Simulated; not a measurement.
# λ, α²F and ρ(T) of Cu-Os-Os-Cu stack of (100) layers, part 2 of 4

The plan: relax Cu-Os-Os-Cu stack of (100) layers, check its phonons, and, if the lattice is stable, compute its Eliashberg function and ρ(T).

DFT PBE, scalar-relativistic, plane waves, PAW; PAW set soft_1.

So far: Starting point; Rough relaxation; Relaxing cell and atoms.

## Step 4: Tight relaxation

Phonons are second derivatives about the minimum, so the remaining forces must be small: the thresholds are tightened.

Input file input.yaml:

```yaml
crystal:
  lattice:
    - [2.71770652, 0.0, 0.0]
    - [0.0, 2.71770652, 0.0]
    - [0.0, 0.0, 35.2952772987]
  atoms:
    - { symbol: Cu, position: [0.0, 0.0, 0.1604645358] }
    - { symbol: Os, position: [0.5, 0.5, 0.2122882587] }
    - { symbol: Os, position: [0.0, 0.0, 0.2622126174] }
    - { symbol: Cu, position: [0.5, 0.5, 0.3140363403] }
  periodic: [true, true, false]
kpoints:
  mp_grid: { grid: [12, 12, 1] }
hamiltonian:
  xc: pbe
  pseudopotentials: { kind: paw, paw: { folder: soft_1 } }
scf:
  occupations: { method: methfessel_paxton, width: 0.2 }
output:
  forces: true
  stress: true
  eigenvalues: true
relax:
  adjacent_minimum: "off"
  f_tol: 0.001
  max_steps: 60
  cell: { stress_2d_tol: 0.002 }
```

The run is started by

```console
> dft run input.yaml --threads 4 --pin off --max-ram 12288MiB --backend cpu --events-out ev --progress --plain --runs-dir out
```

Numbers of over 12 decimals in the logs are rounded to 6 here.

What it wrote:

```text
[the first part of the log is left out]
  E_vpaw       = -1992.523986  (= ΣTr[D̂ρ^β])
  E_aug_tail   = 0.002927  (compensation charges beyond the density's cutoff)
  E_ewald      = 182294.859695
  E_smearing   = -0.000318  (= −TS)
  E_closure    = -0.000000  (closes the sum)
  Σ components = -36019.954921   (vs F -36019.954921, Δ=0.00e0)
--- Forces (eV/Å), atoms counted from 1 ---
  atom   1  Cu     0.00000000    -0.00000000    -0.00048707
  atom   2  Os    -0.00000000     0.00000000     0.00032998
[...]
0.000000       0.000000       0.000000
  P = ½ c Tr σ = 0.0008 N/m
--- Band table (eV; the first three rows and the last of 28) ---
[...]
--- Relaxed structure (4 steps of the walk, 4 accepted, 1 SCFs on fresh bases) ---
[...]
cell:  # Å, volume = 260.0352 Å³
    - [2.714300, 0, 0.0]
    - [0, 2.714300, 0.0]
    - [0.0, 0.0, 35.2952772987]
  atoms:
    - { symbol: Cu, position: [0, 0, 0.160323] }
    - { symbol: Os, position: [0.500000, 0.500000, 0.212176] }
    - { symbol: Os, position: [0, 0, 0.262324] }
    - { symbol: Cu, position: [0.500000, 0.500000, 0.314178] }
```

The job ended after 35 s (4 threads of Arm Neoverse V1, shared host; peak memory 0.75 GiB).

Relaxation path:

```
step  energy less that of the first step (eV)  largest force component (eV/Å)  volume (Å³)
   1                                   0.0000                          0.0371       260.69
   2                                  -0.0002                          0.0034       260.35
   3                                  -0.0003                          0.0067       259.89
   4                                  -0.0003                          0.0004       260.04
   5                                  -0.0002                          0.0005       260.04
```

The log counts 1 steps on a newly chosen plane-wave basis, not all of them marked here; energy and pressure can jump at such steps.

| cell as run | before | after | change |
| --- | --- | --- | --- |
| a (Å) | 2.718 | 2.714 | -0.1 % |
| b (Å) | 2.718 | 2.714 | -0.1 % |

The relaxed structure:

```xyz
4
Lattice="2.7143 0.0000 0.0000 0.0000 2.7143 0.0000 0.0000 0.0000 35.2953" Properties=species:S:1:pos:R:3
Cu    0.0000    0.0000    5.6587
Os    1.3571    1.3571    7.4888
Os    0.0000    0.0000    9.2588
Cu    1.3571    1.3571   11.0890
```

## Step 5: Phonons: q 2×2×1, k 6×6×1

Before any scattering is computed, the phonons show whether the structure is a minimum.

Input file input.yaml:

```yaml
crystal:
  lattice:
    - [2.7142996172, 0.0, 0.0]
    - [0.0, 2.7142996172, 0.0]
    - [0.0, 0.0, 35.2952772987]
  atoms:
    - { symbol: Cu, position: [0.0, 0.0, 0.1603232084] }
    - { symbol: Os, position: [0.5, 0.5, 0.2121763963] }
    - { symbol: Os, position: [0.0, 0.0, 0.2623244798] }
    - { symbol: Cu, position: [0.5, 0.5, 0.3141776677] }
  periodic: [true, true, false]
kpoints:
  mp_grid: { grid: [6, 6, 1] }
hamiltonian:
  xc: pbe
  pseudopotentials: { kind: paw, paw: { folder: soft_1 } }
scf:
  occupations: { method: methfessel_paxton, width: 0.2 }
output:
  eigenvalues: true
phonons:
  method: dfpt
  qmesh: [2, 2, 1]
  temperatures: { t_max: 1000, t_step: 50 }
  qpath:
    path: [[0.0, 0.0, 0.0], [0.0, 0.5, 0.0], [0.5, 0.5, 0.0], [0.0, 0.0, 0.0]]
    npoints: 10
```

What it wrote:

```text
Warning: crystal.symmetry: narrowed to the stabiliser of the run's FFT grids — unitary ops 16 → 8. A phonons.method: dfpt run fills in the rows of the dynamical matrix that it does not solve by its symmetry operations, which is exact only for operations that map its FFT grids onto themselves: filled in by any other, the frequencies could depend on the order in which like atoms are typed, or, by more than the grids' own error, on where the crystal sits among the grids' points. Excluded: 8 operations. The run can therefore solve more perturbations, solve them on more k-points, or both, and cost more. [rest of the remark cut]
[...]
Crystal: 4 atoms, lattice volume = 260.035 Å³
Basis set: ecut = 420 eV, 5177 PW (Γ), exchange–correlation on 40×40×480 points (8 copies of the dense FFT grid, shifted against one another)
Bands: 42, of which v1, the nominal top of the filled ones, is band 35 counted from 1 (34 counted from 0)
Symmetry: 16 space group operations
k-points: 10 of 36 (irreducible under 8 space group operations)
[...]
SCF iter   1: F=—  HF=-36026.029418 eV  |F-HF|=—  |Δ(HF+E_count)|=         —  Δρ=1.92e-1  dr2=1.43e2  ethr=3.10e-3  ⟨swp⟩=16.4  Hψ=3171  notcnv=0
[...]
SCF iter  17: F=-36019.825984 eV  HF=-36019.825984 eV  |F-HF|=4.07e-10  |Δ(HF+E_count)|=  1.16e-10  S|Δr|=    0.00e0  Δρ=3.12e-8  dr2=1.70e-12  ethr=1.00e-12  ⟨swp⟩=8.6  Hψ=2303  notcnv=0
SCF 1 converged in 17 iterations: F = -36019.825984 eV  dr2 = 1.70e-12
[...]
phonons: the bands overlap, so this run is a metal and interpolates without the dipole-dipole term. If the crystal is really an insulator or semiconductor, its LO-TO splitting is missing
NSCF: frozen V_eff on 10 k-points
WARN: eigensolver did not converge (k=7): 1 band(s) unlocked after 3 eigensolves, warm-restarted (20 sweeps on the last) at ethr=2.87e-12 eV (storage-precision floor; scheduled 1.00e-12 eV) (lowest unlocked band 41, counted from 0; max residual 3.71e-5 eV among the unlocked bands, 3.71e-5 eV over every band; other slots of this pass that fall short are told together in one closing line; warning suppressed until the next SCF loop or pass starts)
[...]
DFPT response loops at q = (0, 0, 0) (fractional): preconditioner auto → none (partly filled bands, converged f_vac=0.750); β = 0.50; Broyden in place of MSR1
[...]
SCF converged after 17 iterations
Stability not checked: this state was not tested for a lower state beside it, because cold or Methfessel-Paxton smearing, or corrected tetrahedra, fill the levels in a way that the test cannot read (fill_not_monotonic; see scf.lower_state_search)
Free energy (F): -36019.825984 eV
[...]
Internal energy: -36019.826237 eV  (E = F + TS)
E sigma→0 (E₀):  -36019.826048 eV
Entropy (-TS):   0.000253 eV (0.063 meV/atom)
Fermi energy:    -4.401405 eV
[...]
--- Band table (eV; the first three rows and the last of 10) ---
  k-point 0: bands = [... 31 lower, -5.9941, -5.5933, -5.5933, -4.2204, -3.8944, -3.7593, -2.5836, -2.5836, ... 3 higher]
  k-point 1: bands = [... 31 lower, -6.1383, -5.8223, -5.6083, -4.8318, -4.5987, -3.5575, -2.8588, -2.5613, ... 3 higher]
  k-point 2: bands = [... 31 lower, -6.3003, -5.8001, -5.4069, -5.3932, -4.5798, -2.9514, -2.4892, -2.1239, ... 3 higher]
  k-point 9: bands = [... 31 lower, -4.6019, -3.2549, -3.2549, -1.4767, -1.4767, -0.9363, -0.9363, 2.3895, ... 3 higher]
--- Phonons (Γ-DFPT): 8 representative perturbations + reference (Σ response iterations 40) ---
  ASR residual: 1.237e-4 → 0.000e0 eV/Å²; symmetrization residual: 4.257e-5 eV/Å²
  The last average, over the group as it would stand without the narrowing to the FFT grids, took up to 1.677e-5 eV/Å² of the zone centre's force constants
  ASR residual per site (eV/Å²): 6.96e-5 8.94e-5 1.24e-4 1.03e-4
  Γ frequencies (cm⁻¹): 0.00 0.00 0.00 102.94 102.94 123.29 123.29 150.63 177.40 177.40 187.52 208.82
--- Phonons (arbitrary-q DFPT): 3 irreducible q on the 2×2×1 mesh ---
  q = [0.0000, 0.0000, 0.0000] (star 1, of the zone-centre solve; hermiticity 4.99e-6, symmetrization 4.19e-13, taken by the last average 9.83e-7): -0.00 -0.00 0.00 102.94 102.94 123.29 123.29 150.63 177.40 177.40 187.52 208.82
  q = [0.0000, -0.5000, 0.0000] (star 2, 12 solved perturbations on 16 of 36 k-point pairs; hermiticity 9.63e-7, symmetrization 2.19e-9, taken by the last average 7.63e-7): 87.44 87.44 100.56 100.56 128.29 128.29 154.23 154.23 170.31 170.31 212.15 212.15
  q = [-0.5000, -0.5000, 0.0000] (star 1, 8 solved perturbations in 104 linear systems a pass and spin channel, the states on 16 of 36 k-point pairs; hermiticity 9.26e-7, symmetrization 1.17e-9, taken by the last average 7.55e-7): 123.62 123.62 132.01 132.01 145.45 145.45 172.24 172.24 172.59 172.59 205.07 205.07
  sum rule: each row above includes the acoustic sum rule's correction from the zone centre's row sums; it moved no ω² by more than (0.66 cm⁻¹)²
  mesh force constants: q→R imaginary residual 1.67e-17; ASR residual 1.237e-4 → 0.000e0 eV/Å²; symmetrization residual 3.862e-15 eV/Å²
  interpolated dispersion: 31 rows × 12 modes
  density of states and harmonic sums: on the 24×24×1 q-mesh, interpolated from the force constants of a 2×2×1 supercell (no non-analytic term)
  largest difference from the sums on the solved wave vectors: F 1.72e-1 eV, S 2.36e-4 and C_V 6.42e-5 eV/K
  zero-point energy: 0.105496 eV/cell   skipped modes (ω ≤ 0): 3   left out of the sums: 4.34e-4 of the cell's modes: C_V's classical limit lies that fraction below 3 k_B per atom; for a crystal, a wire or a layer, F and S can be off by more, and a phonons.interpolated_qmesh denser along its periods is the remedy for the sampling
```

Run time: 3.2 min. Hardware: 4 threads; peak memory 1.1 GiB.

Reading the cycles: dr2 is the Hartree energy of the density residual (eV), the measure of convergence; HF is the Harris–Foulkes estimate of the energy, which meets the free energy F at convergence.

Numbers from this step:

```yaml
zero_point_energy: 0.1055 eV/cell
share_of_imaginary_modes_in_the_plain_interpolation_between_solved_wavevectors: 0
highest_frequency_solved_or_plainly_interpolated: 214.9 cm⁻¹
```

Solved on the 2×2×1 mesh alone; all other wavevectors are interpolated. The phonon branches at the labelled points (cm⁻¹):

```
  point  branch 1  branch 2  branch 3  branch 4  branch 9  branch 10  branch 11  branch 12
      Γ         0         0         0       103       177        177        188        209
halfway        55        62        92       102       163        172        202        208
      X        87        87       101       101       170        170        212        212
halfway       105       105       122       122       170        170        206        206
      M       124       124       132       132       173        173        205        205
halfway        74        94       105       125       177        193        193        197
      Γ         0         0         0       103       177        177        188        209
```

Lowest modes at the softest wavevector of the mesh. Modes at q = (0.500, 0.000, 0.000), with each element's share of the kinetic energy:

```
mode  frequency (cm⁻¹)  Cu %  Os %
   1              87.4    22    78
   2              87.4    22    78
   3             100.6    98     2
   4             100.6    98     2
   5             128.3     2    98
   6             128.3     2    98
```

Displacements in mode 1 (87.4 cm⁻¹), the largest set to 1, in the home cell:
```
Cu1  0.99  0.00  0.00
Os2  0.00  0.00  1.00
Os3 -0.63  0.00  0.00
Cu4  0.00  0.00 -0.49
```

Displacements in mode 5 (128.3 cm⁻¹), the largest set to 1, in the home cell (x, y, z of the real part, then of the imaginary part):
```
Cu1  0.00 -0.26  0.00  0.00  0.00  0.00
Os2  0.00  0.29  0.00  0.00  0.06  0.00
Os3  0.00  1.00  0.00  0.00 -0.02  0.00
Cu4  0.00 -0.08  0.00  0.00 -0.01  0.00
```

Among the solved wavevectors the lowest mode, translations apart, is 87.4 cm⁻¹, so these are real on this k mesh.

## Step 6: Electron–phonon run: q 2×2×1, k 6×6×1, scattering 12×12×1

The cheapest meshes give a first estimate and the cost of a run.

input.yaml, as its differences from that of step 5:

```diff
@@ -27 +27,6 @@
     npoints: 10
+  electrical_resistivity:
+    mesh: [12, 12, 1]
+    temperatures: [20.0, 50.0, 77.0, 100.0, 150.0, 200.0, 300.0, 400.0, 600.0, 800.0]
+  superconductivity: { mesh: [12, 12, 1], eliashberg_equations: false }
+  electron_occupations: "off"
```

What it wrote:

```text
[...]
Crystal: 4 atoms, lattice volume = 260.035 Å³
Basis set: ecut = 420 eV, 5177 PW (Γ), exchange–correlation on 40×40×480 points (8 copies of the dense FFT grid, shifted against one another)
Bands: 42, of which v1, the nominal top of the filled ones, is band 35 counted from 1 (34 counted from 0)
Symmetry: 16 space group operations
k-points: 10 of 36 (irreducible under 8 space group operations)
[...]
SCF iter   1: F=—  HF=-36026.029418 eV  |F-HF|=—  |Δ(HF+E_count)|=         —  Δρ=1.92e-1  dr2=1.43e2  ethr=3.10e-3  ⟨swp⟩=16.4  Hψ=3171  notcnv=0
[...]
SCF iter  17: F=-36019.825984 eV  HF=-36019.825984 eV  |F-HF|=4.07e-10  |Δ(HF+E_count)|=  1.16e-10  S|Δr|=    0.00e0  Δρ=3.12e-8  dr2=1.70e-12  ethr=1.00e-12  ⟨swp⟩=8.6  Hψ=2303  notcnv=0
SCF 1 converged in 17 iterations: F = -36019.825984 eV  dr2 = 1.70e-12
[...]
k-points: 10 of 36
SCF iter   1: F=—  HF=-36026.029418 eV  |F-HF|=—  |Δ(HF+E_count)|=         —  Δρ=1.92e-1  dr2=1.43e2  ethr=3.10e-3  ⟨swp⟩=16.4  Hψ=3171  notcnv=0
[...]
SCF iter  17: F=-36019.825984 eV  HF=-36019.825984 eV  |F-HF|=2.11e-10  |Δ(HF+E_count)|=  1.09e-10  S|Δr|=    0.00e0  Δρ=3.19e-8  dr2=1.82e-12  ethr=1.00e-12  ⟨swp⟩=2.9  Hψ=905  notcnv=0
SCF 2 converged in 17 iterations: F = -36019.825984 eV  dr2 = 1.82e-12
[...]
SCF converged after 17 iterations
[...]
Free energy (F): -36019.825984 eV
[...]
Internal energy: -36019.826237 eV  (E = F + TS)
E sigma→0 (E₀):  -36019.826048 eV
Entropy (-TS):   0.000253 eV (0.063 meV/atom)
Fermi energy:    -4.401405 eV
[...]
--- Band table (eV; the first three rows and the last of 10) ---
  k-point 0: bands = [... 31 lower, -5.9941, -5.5933, -5.5933, -4.2204, -3.8944, -3.7593, -2.5836, -2.5836, ... 3 higher]
  k-point 1: bands = [... 31 lower, -6.1383, -5.8223, -5.6083, -4.8318, -4.5987, -3.5575, -2.8588, -2.5613, ... 3 higher]
  k-point 2: bands = [... 31 lower, -6.3003, -5.8001, -5.4069, -5.3932, -4.5798, -2.9514, -2.4892, -2.1239, ... 3 higher]
  k-point 9: bands = [... 31 lower, -4.6019, -3.2549, -3.2549, -1.4767, -1.4767, -0.9363, -0.9363, 2.3895, ... 3 higher]
[...]
ASR residual: 3.713e-5 → 0.000e0 eV/Å²; symmetrization residual: 3.154e-7 eV/Å²
[...]
ASR residual per site (eV/Å²): 3.70e-5 3.63e-5 3.62e-5 3.71e-5
[...]
--- Phonons (arbitrary-q DFPT): 3 irreducible q on the 2×2×1 mesh ---
[...]
interpolated dispersion: 31 rows × 12 modes
[...]
--- Electrical resistivity: potentials and phonons of a 2×2×1 supercell ---
  scattering by harmonic phonons alone, with no dipole-dipole term; scattering by other electrons, impurities, surfaces and spin disorder is left out, and so is spin–orbit coupling
  the resistivity is that of a variational response, whose dependence on the energy is improved iteratively
  tensors lie in the sheet's plane, the Hall coefficient along its normal; that, the resistivity and the plasma energy are of the whole cell, vacuum included; the cell is 35.295 Å high
  at the Fermi level of each mesh (of a tensor half of its trace):
           mesh   spin    states/(eV spin)  plasma energy (eV)         λ      λ_tr    ħω_log (meV)
        12×12×1                     1.8224              3.5232    0.4635    0.4532          14.748
          6×6×1                     1.7769              4.0714    0.4416    0.4550          14.874
          3×3×1                     1.1819              3.1905    0.2618    0.3214          15.014
  resistivity on the deck's mesh, µΩ·cm:
     T (K)       trace/2  mesh converged            xx            yy            zz    lowest order   relaxation time
     20.00     6.8257e-2              no     6.8257e-2     6.8258e-2      0.0000e0       1.3601e-1         8.9517e-2
     50.00      2.1390e0              no      2.1390e0      2.1390e0      0.0000e0        2.8736e0          2.1229e0
     77.00      6.0816e0              no      6.0816e0      6.0816e0      0.0000e0        7.1323e0          5.9230e0
    100.00      9.8295e0              no      9.8295e0      9.8295e0      0.0000e0        1.1020e1          9.5640e0
    150.00      1.7804e1              no      1.7804e1      1.7804e1      0.0000e0        1.9334e1          1.7340e1
    200.00      2.5374e1              no      2.5374e1      2.5374e1      0.0000e0        2.7356e1          2.4724e1
    300.00      3.9886e1              no      3.9886e1      3.9886e1      0.0000e0        4.2957e1          3.8860e1
    400.00      5.4012e1              no      5.4012e1      5.4012e1      0.0000e0        5.8353e1          5.2595e1
    600.00      8.1483e1              no      8.1483e1      8.1483e1      0.0000e0        8.9007e1          7.9215e1
    800.00      1.0807e2              no      1.0807e2      1.0807e2      0.0000e0        1.1976e2          1.0479e2
  sheet resistance at 20 K: 0.1934 Ω
  mean free path at 20 K (of a tensor half of its trace): 4226 nm by what each carries, 3003 by the Fermi surface alone
  sheet resistance at 50 K: 6.060 Ω
[...]
sheet resistance at 77 K: 17.23 Ω
[...]
sheet resistance at 100 K: 27.85 Ω
[...]
sheet resistance at 150 K: 50.44 Ω
[...]
sheet resistance at 200 K: 71.89 Ω
[...]
sheet resistance at 300 K: 113.0 Ω
[...]
Hall coefficient in a weak field at 300 K (along the normal): 2.161e-10 m³/C (as a tensor it moves by 18.6 % between the two finest meshes); by each state's relaxation time: 2.060e-10 m³/C; by a constant relaxation time: (none: it, or that of a finer mesh, parts from a neighbouring mesh's by over half of the finer one's)
  sheet resistance at 400 K: 153.0 Ω
[...]
sheet resistance at 600 K: 230.9 Ω
[...]
sheet resistance at 800 K: 306.2 Ω
[...]
the resistivity times a path that all electrons share, by the Fermi surface of the deck's mesh alone (half of the trace): 2.049e-15 Ω·m²
  not converged in the mesh (λ; the resistivity at 20 K by 35.05 %; the resistivity at 50 K by 23.70 %; the resistivity at 77 K by 24.12 %; the resistivity at 100 K by 24.37 %; the resistivity at 150 K by 24.56 %; the resistivity at 200 K by 24.49 %; the resistivity at 300 K by 23.92 %; the resistivity at 400 K by 22.99 %; the resistivity at 600 K by 20.93 %; the resistivity at 800 K by 18.95 %): between neighbouring [...]
  vibrations of 4 cells: unjudged by the run; compare a larger repeat
  the changes of the potential over all sites missed a rigid shift's by 0.33 % (the site terms' by 0.00 %)
  between the force constants' wavevectors the phonons are obtained by Fourier interpolation alone: phonons.electron_occupations is off
--- Superconductivity: potentials and phonons of a 2×2×1 supercell ---
  pairing by harmonic phonons, in the closed forms alone; spin fluctuations are left out, and so is spin–orbit coupling
           mesh         λ    ħω_log (meV)  μ* declared at (meV)
        12×12×1    0.4635          14.748               16.939
          6×6×1    0.4416          14.874               16.754
          3×3×1    0.2618          15.014               16.819
  λ by the species' shares of the modes' patterns: Cu 0.1829, Os 0.2807
  transition temperature on the deck's mesh (K), isotropic and anisotropic, restricted to the Fermi surface (FSR) and over the full bandwidth (FBW), and the last with the density of states resolved in a narrower window:
        μ*   McMillan   Allen–Dynes      iso. FSR      iso. FBW    aniso. FSR    aniso. FBW  narrow window
      0.08      2.093         2.137             -             -             -             -              -
      0.10      1.513         1.542             -             -             -             -              -
      0.12      1.036         1.054             -             -             -             -              -
      0.13      0.836         0.850             -             -             -             -              -
      0.14      0.662         0.673             -             -             -             -              -
      0.16      0.387         0.393             -             -             -             -              -
      0.20      0.088         0.089             -             -             -             -              -
  not judged without the Eliashberg equations: between neighbouring meshes, the two finest first, λ moves by 4.73 % and 40.72 %
  vibrations of 4 cells: unjudged by the run; compare a larger repeat
[...]
```

It took 3.9 min on 4 threads; peak memory 2.6 GiB; 15 min of CPU time.

Numbers from this step:

```
cell height                          : 35.30 Å
sheet resistance 300K                : 113 Ω/square, mean in the plane
resistivity at 300 K                 : 39.89 μΩ cm, mean of the axes, of the whole cell with its vacuum
coupling constant λ                  : 0.4635
density of states at the Fermi level : 1.822 states/eV a spin and cell
log mean phonon energy ħω_log        : 14.75 meV
transport coupling constant λ_tr     : 0.4532, 0.4532, 0 (xx, yy, zz)
Drude plasma energy                  : 3.523, 3.523, 0 eV (xx, yy, zz), of the whole cell with its vacuum
second-moment phonon energy ħω₂      : 16.94 meV
```

Some states were left unconverged by the eigensolver. By its own test the run is not converged in the mesh. λ = 0.464 and 113 Ω per square at 300 K. The run's own test puts 24 % between its two finest meshes on the component of the resistivity at 300 K that moves most, so it is not converged.

(Part 2 of 4 ends here.)

[Logs are printed without paths, hosts, clocks, repeated set-up lines and the standing remarks that a program may print on its own settings, such as how far it seeks lower states.]

[Hosts, paths, dates, database ids (printed as entryN), source tags and the programs' standing remarks are cut or masked in the printed files.]
